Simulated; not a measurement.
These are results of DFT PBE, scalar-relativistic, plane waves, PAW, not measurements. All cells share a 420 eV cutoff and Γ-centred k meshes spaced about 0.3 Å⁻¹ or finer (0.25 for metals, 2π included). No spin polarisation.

These are static total energies at zero pressure.

Two forms of Ti₂C were relaxed alike.

1.

```
CELL_PARAMETERS angstrom
3.07294 0.00000 0.00000
-1.53647 2.66124 0.00000
0.00000 0.00000 9.76629
ATOMIC_POSITIONS crystal
Ti 0.00000 0.00000 0.62118
Ti 0.00000 0.00000 0.12118
Ti 0.66667 0.33333 0.38556
Ti 0.33333 0.66667 0.88556
C 0.33333 0.66667 0.50506
C 0.66667 0.33333 0.00506
```

2.

```
CELL_PARAMETERS angstrom
-2.12552 2.12552 4.45492
2.12552 -2.12552 4.45492
2.12552 2.12552 -4.45492
ATOMIC_POSITIONS crystal
Ti 0.51420 0.01420 0.50000
Ti 0.98580 0.48580 0.50000
Ti 0.76420 0.76420 0.00000
Ti 0.23580 0.23580 0.00000
C 0.75000 0.25000 0.50000
C 0.00000 0.00000 0.00000
```

Task: Which would you expect to be lower, and how large is the difference?

Result: Cell 1 is lower, by 16 meV/atom. Cell 1 has space group P6_3mc (No. 186), 13.3 Å³/atom and no gap on its mesh; cell 2 has the anti-anatase type, space group I4_1/amd (No. 141), 13.4 Å³/atom and no gap. In cell 1, Ti on its first site has 3 C at 2.11 Å and 12 Ti at 2.91–3.13 Å; Ti on its second site is surrounded by 3 C at 2.12 Å and 12 Ti at 2.91–3.13 Å; C has 6 Ti at 2.11–2.12 Å. In cell 2, Ti is surrounded by 3 C at 2.10–2.13 Å, 10 Ti at 2.90–3.08 Å and 2 Ti at 3.27 Å; C is surrounded by 6 Ti at 2.10–2.13 Å. Both come from trial cells of a structure search, whose lowest cell (Fd-3m, 13.4 Å³/atom) lies 40 meV/atom below the lower of the two.

For metals, differences of a few meV/atom aren't resolved. Trial moments fell under 0.15 μB along the way in P6_3mc and I4_1/amd; another start might hold them. Cells relaxed within their symmetry can be saddle points. Some types were kept out of the candidates beforehand, so the set may lack a known form.

Wall time of the runs, where recorded: PBE single point (2 runs, 6 atoms), 47 to 73 s each; PBE cell relaxation (3 runs, 6 to 12 atoms), 2.5 to 7.7 min each. They ran on one thread of AMD EPYC (Zen 3). Launch command: `dft run input.yaml --threads 1 --pin off --max-ram 2560MiB --backend cpu --events-out ev --progress --plain --runs-dir out`. Each time covers all that its run computed. The hosts were shared with other jobs. The program was a development build.
